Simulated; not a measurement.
## Calculated electric field gradients for MoS2 at a changed volume

The cell is a structure deposited in the COD, relaxed with PBE at fixed cell and then changed (volume scaled by 1.04, ions relaxed).

```
CELL_PARAMETERS angstrom
1.60231 0.92510 6.20391
-1.60231 0.92510 6.20391
0.00000 -1.85019 6.20391
ATOMIC_POSITIONS crystal
Mo 0.00000 0.00000 0.00000
S 0.25002 0.25002 0.25002
S 0.41668 0.41668 0.41668
```

Atoms are numbered from 1 in the order listed; like atoms form one site, named after its first atom.

Level of theory: DFT, PBE, plane waves and PAW, scalar-relativistic, collinear spin, 420 eV cutoff, Γ-centred 16×16×16 k-points, Fermi–Dirac smearing 0.02 eV. Start moments as typed (μB): 2 on each Mo, none on the rest.

V_zz is the principal component of the electric field gradient with the largest magnitude, η = (V_xx − V_yy)/V_zz and C_Q = eQV_zz/h. ν_Q = 3|C_Q|/[2I(2I − 1)].

⁹⁵Mo: I = 5/2, Q = -22.00 mb; 33S: I = 3/2, Q = -69.40 mb. Nuclear quadrupole moments: year-2017 set (Pyykkö).

Q: Give the quadrupolar parameters of the distinct sites.

A: 

```csv
site,atoms (order as listed),first shell,C_Q (MHz),η,ν_Q (MHz)
Mo,1,6 S at 2.41 Å,4.20,0.00,0.629
S2,2,3 Mo at 2.41 Å,9.36,0.00,4.68
S3,3,3 Mo at 2.41 Å,9.13,0.00,4.57
```

An axis of threefold or higher order runs through Mo, S2 and S3, so V_zz lies along it and η is zero.

Without spin–orbit coupling (the program notes it for Mo) the gradients can shift by some per cent, and by up to a factor of two, as the program warns. The start moments die out, and the run ends without spin.

The relaxation (4 steps) took 3.2 min of wall time (3.2 min of CPU time) and 1.3 GiB at its peak, on 1 thread of Intel Xeon Platinum 8488C (Sapphire Rapids) (x86_64; 16 cores open to the job, memory cap 3.0 GiB, no GPU), a shared host with a load of 0.5 a core.
